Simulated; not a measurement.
An unnamed-code input:

```yaml
crystal:
  lattice:
    - [-1.7895377334, 1.7895377334, 1.7895377334]
    - [1.7895377334, -1.7895377334, 1.7895377334]
    - [1.7895377334, 1.7895377334, -1.7895377334]
  atoms:
    - { symbol: Zr, position: [0.0, 0.0, 0.0] }
hamiltonian:
  xc: hse06
  pseudopotentials:
    kind: paw
    paw:
      Zr: "pseudopotentials/Zr.paw"
basis:
  ecutwfc: 420
  fft_grid_basis: typed
kpoints:
  mp_grid: { grid: [6, 6, 6], shift: [0, 0, 0] }
magnetization:
  spin_polarized: false
scf:
  occupations: { method: fermi_dirac, width: 0.1 }
output:
  write_density: true
  write_potential: true
  elf: true
  volumetric_format: npy
```

and its output:

```
Engine: dft, aarch64-unknown-linux-gnu
Pseudopotentials: kind: paw
Pseudopotential: Zr, paw, valence charge 12, recommended cutoff 420 eV (normal) 
Functional definition: HSE06
  parameter a = 0.25
  parameter omega = 0.11/bohr
  exchange = pbe_x - a*pbe_x_sr(omega) + a*exact_x_sr(omega)
  correlation = pbe_c
Crystal: 1 atoms, lattice volume = 22.924 Å³
Basis set: ecut = 420 eV, 429 PW (Γ)
Bands: 10, of which v1, the nominal top of the filled ones, is band 6 counted from 1 (5 counted from 0)
Symmetry: 48 space group operations
Space group: Im-3m (ITA 229), of the structure as read, at distance tolerance 2.8e-5 Å
k-points: 16 of 216
Non-local potential: Zr, projectors of the file, l = 0: 3, l = 1: 2, l = 2: 2, l = 3: 2
PAW form: soft (Blöchl's): semilocal exchange-correlation on the pseudo side does not see the compensation charge
PAW frozen core: Zr, regenerated for the run's functional, and the local potential with it (the file was generated under x = pbe(κ = 0.804, μ = 0.2195149727645171), c = pbe(β = 0.06672455060314922))
PAW one-centre angular grid: Zr, 590 points (default); XC on 64 Gauss nodes
Initial density: superposition of atomic densities (neutral atoms: chi_scale 0, normalization atom), corrected by the library's trained network
Initial wavefunctions: pseudopotential atomic-orbital guess
Functional: x = pbe(κ = 0.804, μ = 0.2195149727645171), c = pbe(β = 0.06672455060314922), warm-up for x = pbe(κ = 0.804, μ = 0.2195149727645171) + 0.25 (exact − pbe) at short range (hse, ω = 0.20786987370883472 Å⁻¹), c = pbe(β = 0.06672455060314922); HSE06 as pw.x's `hse` composes it (authors' and Libxc's form: `xc: wpbeh`)
SCF iter   1: F=—  HF=-4183.774854 eV  |F-HF|=—  |Δ(HF+E_count)|=         —  Δρ=2.31e-3  dr2=6.26e-4  ethr=1.77e-3  ⟨swp⟩=5.6  Hψ=612  notcnv=0
SCF iter   2: F=—  HF=-4183.775142 eV  |F-HF|=—  |Δ(HF+E_count)|=   2.88e-4  Δρ=1.18e-3  dr2=1.50e-4  ethr=5.22e-6  ⟨swp⟩=3.4  Hψ=371  notcnv=0
iter 3 solved again at ethr=1.06e-8 eV; its pass at ethr=1.25e-6 eV (dr2=1.28e-6 eV) is discarded
SCF iter   3: F=—  HF=-4183.775152 eV  |F-HF|=—  |Δ(HF+E_count)|=   1.00e-5  Δρ=1.45e-4  dr2=1.64e-6  ethr=1.06e-8  ⟨swp⟩=3.9  Hψ=651  notcnv=0
eigensolver tolerance schedule calibrated: the retry pair's looser diagonalisation under-reported the residual by θ = 0.22 (0.11/decade); ethr = c·dr2/N_el runs at the constant in force after the calibration composes with the one it found (an armed cap, an earlier calibration), c = 8.7e-2
SCF iter   4: F=—  HF=-4183.775152 eV  |F-HF|=—  |Δ(HF+E_count)|=   4.04e-7  Δρ=4.55e-5  dr2=1.44e-7  ethr=1.06e-8  ⟨swp⟩=2.0  Hψ=264  notcnv=0
SCF iter   5: F=—  HF=-4183.775152 eV  |F-HF|=—  |Δ(HF+E_count)|=   7.74e-8  Δρ=1.47e-5  dr2=2.38e-8  ethr=1.04e-9  ⟨swp⟩=3.0  Hψ=304  notcnv=0
SCF iter   6: F=—  HF=-4183.775152 eV  |F-HF|=—  |Δ(HF+E_count)|=   7.05e-9  Δρ=4.03e-6  dr2=1.30e-9  ethr=1.73e-10  ⟨swp⟩=2.8  Hψ=285  notcnv=0
SCF iter   7: F=-4183.775152 eV  HF=-4183.775152 eV  |F-HF|=1.00e-11  |Δ(HF+E_count)|=  3.31e-10  Δρ=5.46e-7  dr2=2.25e-11  ethr=9.42e-12  ⟨swp⟩=2.8  Hψ=288  notcnv=0
SCF 1 converged in 7 iterations: F = -4183.775152 eV  dr2 = 2.25e-11
Initial density: handed on by an earlier stage of this run
Initial wavefunctions: those handed on with the density
Functional: x = pbe(κ = 0.804, μ = 0.2195149727645171) + 0.25 (exact − pbe) at short range (hse, ω = 0.20786987370883472 Å⁻¹), c = pbe(β = 0.06672455060314922); HSE06 as pw.x's `hse` composes it (authors' and Libxc's form: `xc: wpbeh`)
Exchange kernel: α = 0.2500, screened, ω = 0.2079 Å⁻¹, Wigner–Seitz truncation, v(0) = 1042.2700 eV·Å³, q-mesh 6×6×6, nearest image of the exchange supercell L = 18.60 Å, pair-density grid 12×12×12, without the augmentation charges, whose exchange is taken in its separable form by FFT convolution over the k-point mesh (sized by the pseudopotential files, 18×18×18 at the most), smooth part of the exact exchange by density-matrix convolution
Frozen-core exchange: fock
iter 1 solved again at ethr=1.34e-4 eV; its pass at ethr=1.00e-1 eV (dr2=1.84e-2 eV) is discarded
SCF iter   1: F=—  HF=-4185.838588 eV  |F-HF|=—  |Δ(HF+E_count)|=         —  Δρ=8.21e-3  dr2=2.37e-2  ethr=1.34e-4  ⟨swp⟩=3.8  Hψ=704  notcnv=0
SCF iter   2: F=—  HF=-4185.829042 eV  |F-HF|=—  |Δ(HF+E_count)|=   9.55e-3  Δρ=2.16e-3  dr2=3.23e-3  ethr=1.34e-4  ⟨swp⟩=2.9  Hψ=356  notcnv=0
SCF iter   3: F=—  HF=-4185.837910 eV  |F-HF|=—  |Δ(HF+E_count)|=   8.87e-3  Δρ=2.38e-3  dr2=1.39e-3  ethr=6.94e-6  ⟨swp⟩=3.1  Hψ=357  notcnv=0
SCF iter   4: F=—  HF=-4185.837522 eV  |F-HF|=—  |Δ(HF+E_count)|=   3.88e-4  Δρ=6.81e-4  dr2=1.87e-4  ethr=6.94e-6  ⟨swp⟩=2.9  Hψ=297  notcnv=0
SCF iter   5: F=—  HF=-4185.838022 eV  |F-HF|=—  |Δ(HF+E_count)|=   4.99e-4  Δρ=4.28e-4  dr2=4.54e-5  ethr=3.92e-7  ⟨swp⟩=3.1  Hψ=344  notcnv=0
SCF iter   6: F=-4185.838044 eV  HF=-4185.838045 eV  |F-HF|=8.80e-7  |Δ(HF+E_count)|=   2.30e-5  Δρ=8.72e-5  dr2=3.58e-6  ethr=2.46e-7  ⟨swp⟩=2.1  Hψ=285  notcnv=0
SCF 2 stopped early in 6 iterations: F = -4185.838044 eV  dr2 = 3.58e-6
hybrid outer 1: dexx = +1.227e-2 eV, tail = 1.39e-5 eV
Exchange kernel: α = 0.2500, screened, ω = 0.2079 Å⁻¹, Wigner–Seitz truncation, v(0) = 1042.2700 eV·Å³, q-mesh 6×6×6, nearest image of the exchange supercell L = 18.60 Å, pair-density grid 12×12×12, without the augmentation charges, whose exchange is taken in its separable form by FFT convolution over the k-point mesh (sized by the pseudopotential files, 18×18×18 at the most), smooth part of the exact exchange by density-matrix convolution
Frozen-core exchange: fock
SCF iter   1: F=—  HF=-4185.837967 eV  |F-HF|=—  |Δ(HF+E_count)|=         —  Δρ=5.02e-5  dr2=2.72e-7  ethr=5.78e-7  ⟨swp⟩=3.7  Hψ=420  notcnv=0
SCF iter   2: F=-4185.837967 eV  HF=-4185.837967 eV  |F-HF|=2.45e-9  |Δ(HF+E_count)|=   1.66e-7  Δρ=2.08e-5  dr2=3.77e-8  ethr=2.03e-9  ⟨swp⟩=3.2  Hψ=329  notcnv=0
SCF 3 converged in 2 iterations: F = -4185.837967 eV  dr2 = 3.77e-8
hybrid outer 2: dexx = +2.353e-7 eV, tail = 1.01e-7 eV, Δε = 2.18e-3 eV (about 2.47e-4 eV left of the loop's levels)
hybrid SCF converged: 2 outer / 8 inner (+7 warm-up), last move |dexx| = 2.35e-7 eV, tail = 1.01e-7 eV
Stability not checked: this state was not tested for a lower state beside it, because the functional holds exact exchange (a hybrid, or Hartree-Fock), whose exchange loop this test does not read (fock_operator; see scf.lower_state_search)
Free energy (F): -4185.837967 eV
Frozen-core exchange: fock
Harris-Foulkes:  -4185.837967 eV  (|F-HF|=2.45e-9)
Internal energy: -4185.787724 eV  (E = F + TS)
E sigma→0 (E₀):  -4185.812845 eV
Entropy (-TS):   -0.050244 eV (-50.244 meV/atom)
Fermi energy:    14.033339 eV
--- Per-component energies (eV) ---
  E_band       = -115.140022
  E_kinetic    = 332.350426
  E_local      = -615.326765  (includes V_loc(G=0)·N_el)
  E_nonlocal   = 79.528878
  E_hartree    = 189.481380
  E_xc         = -129.615463
  E_vxc        = -151.827115  (∫ρ·V_xc dr)
  E_exx        = -30.836422  (= α·E_x^exact, valence–valence)
  E_paw        = -2956.774846  (= ΣΔE_a)
  E_vpaw       = -77.155897  (= ΣTr[D̂ρ^β])
  E_aug_tail   = 0.000024  (compensation charges beyond the density's cutoff)
  E_ewald      = -1054.200835
  E_core_change = -0.394099  (= ΣΔE_core)
  E_smearing   = -0.050244  (= −TS)
  E_closure    = -0.000000  (closes the sum)
  Σ components = -4185.837967   (vs F -4185.837967, Δ=9.09e-13)
--- Band table (eV; the first three rows and the last of 16) ---
  k-point 0: bands = ["-38.1552", "-14.2029", "-14.2029", "-14.2029", "7.6110", "15.6386", "15.6386", "15.6386"]
  k-point 1: bands = ["-38.1103", "-14.5063", "-14.2903", "-14.2053", "8.6334", "14.9502", "15.1497", "16.6024"]
  k-point 2: bands = ["-38.0191", "-15.0749", "-14.4599", "-14.2100", "10.4201", "13.8237", "14.4566", "18.1191"]
  k-point 15: bands = ["-37.8488", "-14.9531", "-14.9531", "-14.9531", "10.8488", "10.8488", "20.5604", "20.5604"]
  guard bands above this table: 2 of the run's 10 bands. The solve was not asked for them (output.publish_guard_bands: true or output.eigenvalues: true publishes all)
```

Launched by

```sh
dft run input.yaml --threads 4 --pin off --max-ram 8192MiB --backend cpu --events-out ev --progress --plain --runs-dir out
```

On 4 threads of Arm Neoverse V1 (shared host) this took about 2.8 s of wall time and 7.8 s of CPU time, with 0.67 GiB at the peak.
